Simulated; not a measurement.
Geometry optimisation: input, command and trajectory.

```yaml
crystal:
  lattice:
    - [5.4216830792, 0.0, 0.0]
    - [0.0, 5.4216830792, 0.0]
    - [0.0, 0.0, 5.4216830792]
  atoms:
    - { symbol: K, position: [0.0, 0.0, 0.0] }
    - { symbol: K, position: [0.5, 0.5, 0.5] }
    - { symbol: Ir, position: [0.0, 0.5, 0.25] }
    - { symbol: Ir, position: [0.0, 0.5, 0.75] }
    - { symbol: Ir, position: [0.25, 0.0, 0.5] }
    - { symbol: Ir, position: [0.75, 0.0, 0.5] }
    - { symbol: Ir, position: [0.5, 0.75, 0.0] }
    - { symbol: Ir, position: [0.5, 0.25, 0.0] }
basis:
  ecutwfc: 420
kpoints:
  mp_grid: { grid: [4, 4, 4] }
hamiltonian:
  xc: pbe
scf:
  occupations: { method: gaussian, width: 0.1 }
  lower_state_search: "off"
output:
  forces: true
  stress: true
  eigenvalues: true
relax:
  adjacent_minimum: "off"
  f_tol: 0.04
  max_steps: 70
  cell: { stress_tol: 0.4 }
```

```bash
dft run input.yaml --threads 1 --pin off --max-ram 2560MiB --backend cpu --events-out ev --progress --plain --runs-dir out
```

Computed with DFT PBE, scalar-relativistic, plane waves, PAW.

Of 5 frames 5 are shown, positions in Å and forces in eV/Å; the SCF threshold varies from step to step. Steps run on the plane waves of an earlier cell, with a Pulay correction in the pressure. The basis is chosen afresh for the last frame, the zero of the energies, and at times for earlier ones too; energy and pressure step there, also at an unchanged geometry.

```xyz
8
Lattice="5.4217 0.0000 0.0000 0.0000 5.4217 0.0000 0.0000 0.0000 5.4217" Properties=species:S:1:pos:R:3:forces:R:3 pbc="T T T" step=1 free_energy_over_end_meV_per_atom=100.29 pressure_GPa=-12.30
K     0.0000    0.0000    0.0000    0.0000    0.0000    0.0000
K     2.7108    2.7108    2.7108    0.0000    0.0000    0.0000
Ir    0.0000    2.7108    1.3554    0.0000    0.0000    0.0000
Ir    0.0000    2.7108    4.0663    0.0000    0.0000    0.0000
Ir    1.3554    0.0000    2.7108    0.0000    0.0000    0.0000
Ir    4.0663    0.0000    2.7108    0.0000    0.0000    0.0000
Ir    2.7108    4.0663    0.0000    0.0000    0.0000    0.0000
Ir    2.7108    1.3554    0.0000    0.0000    0.0000    0.0000
8
Lattice="5.1574 0.0000 0.0000 0.0000 5.1574 0.0000 0.0000 0.0000 5.1574" Properties=species:S:1:pos:R:3:forces:R:3 pbc="T T T" step=2 free_energy_over_end_meV_per_atom=4.63 pressure_GPa=3.94
K     0.0000    0.0000    0.0000    0.0000    0.0000    0.0000
K     2.5787    2.5787    2.5787    0.0000    0.0000    0.0000
Ir    0.0000    2.5787    1.2893    0.0000    0.0000    0.0000
Ir    0.0000    2.5787    3.8680    0.0000    0.0000    0.0000
Ir    1.2893    0.0000    2.5787    0.0000    0.0000    0.0000
Ir    3.8680    0.0000    2.5787    0.0000    0.0000    0.0000
Ir    2.5787    3.8680    0.0000    0.0000    0.0000    0.0000
Ir    2.5787    1.2893    0.0000    0.0000    0.0000    0.0000
8
Lattice="5.2168 0.0000 0.0000 0.0000 5.2168 0.0000 0.0000 0.0000 5.2168" Properties=species:S:1:pos:R:3:forces:R:3 pbc="T T T" step=3 free_energy_over_end_meV_per_atom=-0.37 pressure_GPa=-1.01
K     0.0000    0.0000    0.0000    0.0000    0.0000    0.0000
K     2.6084    2.6084    2.6084    0.0000    0.0000    0.0000
Ir    0.0000    2.6084    1.3042    0.0000    0.0000    0.0000
Ir    0.0000    2.6084    3.9126    0.0000    0.0000    0.0000
Ir    1.3042    0.0000    2.6084    0.0000    0.0000    0.0000
Ir    3.9126    0.0000    2.6084    0.0000    0.0000    0.0000
Ir    2.6084    3.9126    0.0000    0.0000    0.0000    0.0000
Ir    2.6084    1.3042    0.0000    0.0000    0.0000    0.0000
8
Lattice="5.2040 0.0000 0.0000 0.0000 5.2040 0.0000 0.0000 0.0000 5.2040" Properties=species:S:1:pos:R:3:forces:R:3 pbc="T T T" step=4 free_energy_over_end_meV_per_atom=-0.83 pressure_GPa=-0.02
K     0.0000    0.0000    0.0000    0.0000    0.0000    0.0000
K     2.6020    2.6020    2.6020    0.0000    0.0000    0.0000
Ir    0.0000    2.6020    1.3010    0.0000    0.0000    0.0000
Ir    0.0000    2.6020    3.9030    0.0000    0.0000    0.0000
Ir    1.3010    0.0000    2.6020    0.0000    0.0000    0.0000
Ir    3.9030    0.0000    2.6020    0.0000    0.0000    0.0000
Ir    2.6020    3.9030    0.0000    0.0000    0.0000    0.0000
Ir    2.6020    1.3010    0.0000    0.0000    0.0000    0.0000
8
Lattice="5.2040 0.0000 0.0000 0.0000 5.2040 0.0000 0.0000 0.0000 5.2040" Properties=species:S:1:pos:R:3:forces:R:3 pbc="T T T" step=5 free_energy_over_end_meV_per_atom=0.00 pressure_GPa=0.01
K     0.0000    0.0000    0.0000    0.0000    0.0000    0.0000
K     2.6020    2.6020    2.6020    0.0000    0.0000    0.0000
Ir    0.0000    2.6020    1.3010    0.0000    0.0000    0.0000
Ir    0.0000    2.6020    3.9030    0.0000    0.0000    0.0000
Ir    1.3010    0.0000    2.6020    0.0000    0.0000    0.0000
Ir    3.9030    0.0000    2.6020    0.0000    0.0000    0.0000
Ir    2.6020    3.9030    0.0000    0.0000    0.0000    0.0000
Ir    2.6020    1.3010    0.0000    0.0000    0.0000    0.0000
```

The start puts this composition into another compound's structure type, which needn't suit it. At the end the space group is Pm-3n (tolerance 0.05 Å).

It took 33 s on 1 thread of Arm Neoverse V2, on a shared host, peak memory 0.44 GiB.

The k mesh is coarse. Spin–orbit coupling is left out, which can shift energies with elements as heavy as these.